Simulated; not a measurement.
## Eigenvalues along a path: Mg (square monolayer)

```xyz
1
Lattice="2.8680 0.0000 0.0000 0.0000 2.8680 0.0000 0.0000 0.0000 16.0000" Properties=species:S:1:pos:R:3 pbc="T T T"
Mg    0.0000    0.0000    8.0000
```

The layer was relaxed from a prototype, whose stability wasn't tested.

Level of theory: DFT with PBE, scalar-relativistic, in the program; a Γ-centred 10×10×1 k mesh, Fermi–Dirac smearing of 0.03 eV, no spin polarisation. LAPW: all electrons, basis error target 1 meV/atom.

This run: both vectors of the relaxed plane scaled by 0.97.

Path points, in fractions of the reciprocal vectors: Γ (0.000, 0.000, 0.000), X (0.000, 0.500, 0.000), M (0.500, 0.500, 0.000). Levels in eV from the Fermi level; bands 5 to 7, counted from the lowest band of the run. The gap is zero.

```
# k(1/Å) point b5 b6 b7
0.000 Γ -4.94 -0.41 2.67
0.274 - -4.65 -0.14 2.96
0.548 - -3.80 0.68 3.76
0.822 - -2.40 1.94 2.04
1.095 X -0.69 -0.24 3.69
1.369 - -0.43 0.04 3.96
1.643 - 0.35 0.85 4.75
1.917 - 1.64 2.10 5.96
2.191 M 3.09 3.09 3.97
2.578 - 0.04 3.57 4.47
2.965 - -2.68 1.77 4.88
3.353 - -4.37 0.13 3.24
3.740 Γ -4.94 -0.41 2.67
```

Time and hardware: the run behind this needed 2.5 s (wall time) on 2 threads of Arm Neoverse V2, with a peak memory of 0.23 GiB. The command was `dft run input.yaml --threads 2 --pin off --max-ram 4096MiB --backend cpu --events-out ev --progress --plain --runs-dir out`. The host was shared, so the time is rough. The program was a development build.
